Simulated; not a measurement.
Level of theory: DFT PBE, scalar-relativistic, plane waves, PAW. All cells share a 420 eV cutoff and Γ-centred k meshes spaced at most about 0.3 Å⁻¹ (about 0.25 or finer for metals, 2π included). No spin polarisation.

All energies are static (0 K, no zero-point motion).

Two forms of ScSb2N3 were relaxed alike.

A.

```cif
data_structure
_symmetry_space_group_name_H-M 'Pmm2'
_symmetry_Int_Tables_number 25
_cell_length_a 3.2251
_cell_length_b 3.2723
_cell_length_c 8.8378
_cell_angle_alpha 90.000
_cell_angle_beta 90.000
_cell_angle_gamma 90.000
_cell_volume 93.27
loop_
_atom_site_label
_atom_site_type_symbol
_atom_site_symmetry_multiplicity
_atom_site_Wyckoff_symbol
_atom_site_fract_x
_atom_site_fract_y
_atom_site_fract_z
_atom_site_occupancy
Sc1 Sc 1 d 0.50000 0.50000 0.30295 1
Sb1 Sb 1 b 0.00000 0.50000 0.97747 1
Sb2 Sb 1 a 0.00000 0.00000 0.63761 1
N1 N 1 c 0.50000 0.00000 0.85884 1
N2 N 1 c 0.50000 0.00000 0.17773 1
N3 N 1 d 0.50000 0.50000 0.54539 1
```

B.

```cif
data_structure
_symmetry_space_group_name_H-M 'P6/mmm'
_symmetry_Int_Tables_number 191
_cell_length_a 5.0203
_cell_length_b 5.0203
_cell_length_c 4.1919
_cell_angle_alpha 90.000
_cell_angle_beta 90.000
_cell_angle_gamma 120.000
_cell_volume 91.50
loop_
_atom_site_label
_atom_site_type_symbol
_atom_site_symmetry_multiplicity
_atom_site_Wyckoff_symbol
_atom_site_fract_x
_atom_site_fract_y
_atom_site_fract_z
_atom_site_occupancy
Sc1 Sc 1 b 0.00000 0.00000 0.50000 1
Sb1 Sb 2 c 0.33333 0.66667 0.00000 1
N1 N 1 a 0.00000 0.00000 0.00000 1
N2 N 2 d 0.33333 0.66667 0.50000 1
```

Question: Which would you expect to be lower, and how large is the difference?

Answer: A is lower, by 38 meV/atom. A has space group Pmm2 (No. 25), 15.5 Å³/atom and no gap on its mesh; B has space group P6/mmm (No. 191), 15.2 Å³/atom and no gap. Counting N atoms around Sb and Sc (those within 1.25 times the shortest such distance or 1.15 times the sum of covalent radii, 1.27 where that leaves under three; a plus sign parts nearer from farther groups; the shortest distance is added where it exceeds 1.18 times the sum of covalent radii; a slash parts the counts of unlike sites), A has Sc 3, Sb 6/4+4 from 2.5 Å and B has Sc 2+6, Sb 2. B holds Sb–Sb nets (shortest 2.90 Å); in A the shortest Sb–Sb distance is 3.23 Å, near bonding range too. Even the lower one lies +0.57 eV/atom against the reference forms of the elements (uncorrected), so neither is stable at this level. Both come from invented guesses. The lowest form computed isn't among them: it has space group R-3m (No. 166), 15.6 Å³/atom and lies 0.54 eV/atom below the best shown.

These runs have no spin–orbit coupling, which can matter for Sb. Cells relaxed within their symmetry can be saddle points. Some structure types and database cells were kept out of the candidates from the start, so a known form may be missing.
